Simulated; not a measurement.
## Structure optimisation: beryllium, bcc

Theory: DFT, PBE, plane waves (420 eV) with PAW, scalar-relativistic.

k-point mesh 17×17×17, Fermi-Dirac smearing 0.1 eV, no spin polarisation. Cell and atoms relax.

Starting structure:

```
CELL_PARAMETERS angstrom
-1.26581 1.26581 1.26581
1.26581 -1.26581 1.26581
1.26581 1.26581 -1.26581
ATOMIC_POSITIONS crystal
Be 0.00000 0.00000 0.00000
```

The pressure at the start is -4.2 GPa. By how much does the volume change?

From 8.11 to 7.83 Å³ per atom, -3.5 %. The final cell has a = 2.501 Å.

How much energy does the relaxation gain?

3.8 meV per atom.

Path of the relaxation (the plane waves are chosen anew near the end, which can shift the energy a little):

| step | E − E(final) (meV/atom) | V (Å³/atom) | P (GPa) | max force (eV/Å) |
| --- | --- | --- | --- | --- |
| 0 | 3.83 | 8.113 | -4.16 | 0.000 |
| 1 | 0.73 | 7.952 | -1.90 | 0.000 |
| 2 | -0.06 | 7.820 | 0.09 | 0.000 |
| 3 | -0.06 | 7.826 | 0.00 | 0.000 |
| 4 | 0.00 | 7.826 | -0.02 | 0.000 |

Timing: the PBE relaxation behind this took 5.3 s (wall time) on one thread of Intel Xeon Platinum 8259CL (Skylake/Cascade Lake). The command was `dft run input.yaml --threads 1 --pin off --max-ram 3584MiB --backend cpu --events-out ev --progress --plain --runs-dir out`. The host was shared, and the program was a development build.
